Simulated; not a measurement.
System: LaN (rock salt type), 2 atoms in the cell.

All numbers below come from an electronic-structure code, PBE, all-electron LAPW, scalar-relativistic with a first-order correction to Dirac's equation for the inner shells La 4p, La 4d and those below them, point nucleus.

k-mesh 6×6×6 Γ-centred; Fermi–Dirac smearing of 0.02 eV; no spin polarisation; no spin–orbit coupling.

```
La N
1.0
     0.00000    2.66000    2.66000
     2.66000    0.00000    2.66000
     2.66000    2.66000    0.00000
La N
1 1
Cartesian
  0.0000 0.0000 0.0000
  2.6600 2.6600 2.6600
```

Question: What pressure does the calculation give?

Answer: The pressure is -0.73 GPa, so at these settings the cell is stretched and would shrink.

The k-mesh is modest, so these values aren't fully converged in k.
